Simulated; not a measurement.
BeH2: start and end of a relaxation

The cell of BeH2 is invented: 4-connected net, bridging atoms on its edges (Cmme, No. 67). Lengths were set from tabulated atomic sizes, so they are only a guess.

start.cif

```cif
data_structure
_symmetry_space_group_name_H-M 'P 1'
_symmetry_Int_Tables_number 1
_cell_length_a 4.4342
_cell_length_b 4.4342
_cell_length_c 4.1550
_cell_angle_alpha 90.000
_cell_angle_beta 90.000
_cell_angle_gamma 120.687
_cell_volume 70.26
loop_
_atom_site_label
_atom_site_type_symbol
_atom_site_fract_x
_atom_site_fract_y
_atom_site_fract_z
_atom_site_occupancy
Be1 Be 0.75000 0.25000 0.35541 1
Be2 Be 0.25000 0.75000 0.64459 1
Be3 Be 0.00000 0.00000 0.00000 1
Be4 Be 0.50000 0.50000 0.00000 1
H1 H 0.00000 0.50000 0.50000 1
H2 H 0.50000 0.00000 0.50000 1
H3 H 0.87500 0.12500 0.17770 1
H4 H 0.62500 0.37500 0.17770 1
H5 H 0.12500 0.87500 0.82230 1
H6 H 0.37500 0.62500 0.82230 1
H7 H 0.25000 0.25000 0.00000 1
H8 H 0.75000 0.75000 0.00000 1
```

Level of theory: DFT PBE, scalar-relativistic, plane waves, PAW. Cutoff 420 eV, Gaussian smearing, Γ-centred meshes. Cell and atoms relax first on a coarse mesh and then on a converged one. In between, the cell is made exact in the group found at 0.06 Å. The steps can't lower the symmetry of their start. No spin polarisation.

end.cif

```cif
data_structure
_symmetry_space_group_name_H-M 'P 1'
_symmetry_Int_Tables_number 1
_cell_length_a 5.3931
_cell_length_b 5.3931
_cell_length_c 5.0588
_cell_angle_alpha 90.000
_cell_angle_beta 90.000
_cell_angle_gamma 118.967
_cell_volume 128.73
loop_
_atom_site_label
_atom_site_type_symbol
_atom_site_fract_x
_atom_site_fract_y
_atom_site_fract_z
_atom_site_occupancy
Be1 Be 0.75000 0.25000 0.36051 1
Be2 Be 0.25000 0.75000 0.63949 1
Be3 Be 0.00000 0.00000 0.00000 1
Be4 Be 0.50000 0.50000 0.00000 1
H1 H 0.00000 0.50000 0.50000 1
H2 H 0.50000 0.00000 0.50000 1
H3 H 0.87824 0.12176 0.20903 1
H4 H 0.62176 0.37824 0.20903 1
H5 H 0.12176 0.87824 0.79097 1
H6 H 0.37824 0.62176 0.79097 1
H7 H 0.25000 0.25000 0.00000 1
H8 H 0.75000 0.75000 0.00000 1
```

The symmetry stays Cmme (No. 67). The volume per atom grows by 83.2 %, from 5.9 to 10.7 Å³. The shortest distance goes from 1.10 Å (Be–H) to 1.37 Å (Be–H). The energy falls by about 0.63 eV/atom (the start's value is from the coarse mesh).

For BeH2, the volume per atom is 10.73 Å³, the density is 0.57 g/cm³ and the formation energy is +0.261 eV/atom. The gap on the 6×6×6 mesh of the 12-atom cell is 1.63 eV.

Energies over the elements count from the elements' standard structures at the same level (H₂ as a molecule), with no fitted energy shifts. The separate elements lie lower, so it is unstable against them.

The last run used Gaussian smearing of 0.02 eV. Kohn–Sham gaps at this level usually fall short of measured ones. With hydrogen, zero-point motion can shift formation energies by some tens of meV/atom. A structure relaxed within its symmetry needn't be a true minimum. In all, the 3 runs took 57 s on 1 thread of Arm Neoverse V1, with other jobs on the host. Another cell of BeH2 relaxed alike, in I-42d, lies 0.31 eV/atom lower, so this cell isn't the stable form at this level.
